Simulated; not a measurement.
Nb3WC4: which arrangement of Nb and W?

Theory: DFT PBE, scalar-relativistic, plane waves, PAW. All cells share a 420 eV cutoff and Γ-centred k meshes spaced at most about 0.3 Å⁻¹ (about 0.25 or finer for metals, 2π included). No spin polarisation.

These are static total energies at zero pressure. Each row is a relaxed arrangement of Nb and W on shared sites of the rock salt type. The column n gives the unlike atoms among the 12 nearest shared sites, averaged over those sites; energies count from the lowest row.

| row | space group | source | atoms | n (of 12) | V (Å³/atom) | gap on mesh (eV) | ΔE (meV/atom) |
| --- | --- | --- | --- | --- | --- | --- | --- |
| 1 | R-3m (No. 166) | invented | 8 | 3.00 | 11.06 | 0 | 2.2 |
| 2 | P4/mmm (No. 123) | invented | 8 | 4.00 | 11.06 | 0 | ? |
| 3 | Cmmm (No. 65) | invented | 8 | 5.00 | 11.05 | 0 | 0.0 |
| 4 | Pm-3m (No. 221) | invented | 8 | 6.00 | 11.05 | 0 | 17.4 |
| 5 | I4/mmm (No. 139) | invented | 8 | 6.00 | 11.05 | 0 | 6.1 |

The cell of row 2:

```
Nb W C
1.0
     3.15394    0.00000    0.00000
     0.00000    3.15394    0.00000
     0.00000    0.00000    8.89485
Nb W C
3 1 4
Direct
  0.00000 0.00000 0.50000
  0.50000 0.50000 0.75126
  0.50000 0.50000 0.24874
  0.00000 0.00000 0.00000
  0.00000 0.00000 0.75291
  0.00000 0.00000 0.24710
  0.50000 0.50000 0.50000
  0.50000 0.50000 0.00000
```

Q: Estimate the missing energy, and say where the row ranks.

A: 13.3 meV/atom, above row 5 and level, within the noise, with row 4. The count n alone doesn't order these rows. Rows 4 and 5 share n and still differ by 11.3 meV/atom, so farther pairs, strain or a change of electronic state count too. Row 2: Around Nb on a site of symmetry 4/mmm lie 6 C at 2.23–2.25 Å; Nb on a site of symmetry 4mm is surrounded by 6 C at 2.21–2.23 Å, 4 W at 3.14 Å and 8 Nb at 3.15–3.16 Å; W has 6 C at 2.20–2.23 Å, 8 Nb at 3.14 Å and 4 W at 3.15 Å; around C on a site of symmetry 4mm lie 1 W at 2.20 Å and 5 Nb at 2.23–2.25 Å; 2 more sites not described.

For metals, differences of a few meV/atom aren't resolved. Spin–orbit coupling, which can matter for W, is left out. The lowest form computed is outside the table: P6_3/mmc, 15 meV/atom below the lowest row. Only small cells were tried; in real samples the shared sites are often disordered. Some structure types and database cells were kept out of the candidates from the start, so a known form may be missing.

Unlike-neighbour count is a poor guide to stability here: the lowest energies occur at 3.00 and 5.00, and the two arrangements at 6.00 are well separated. The nearly constant volume also rules out average size mismatch as the discriminator. Local relaxation probably contributes. In row 4, symmetry fixes every atom, so W–C and Nb–C bonds must be equal, whereas row 5 lets carbon shift. Row 2 breaks this pattern, since its carbon does move towards W and the energy stays high, which suggests that the layering also affects the d-band energy.

Tungsten, from group 6, brings one more valence electron than niobium. In rock salt carbides this electron enters metal d states beyond the filled metal–carbon bonding band, which weakens the preference for that structure and may help the hexagonal form. Its lower static energy doesn't contradict the well-known cubic (Nb,W)C solid solutions, because configurational entropy favours mixing at synthesis temperatures.
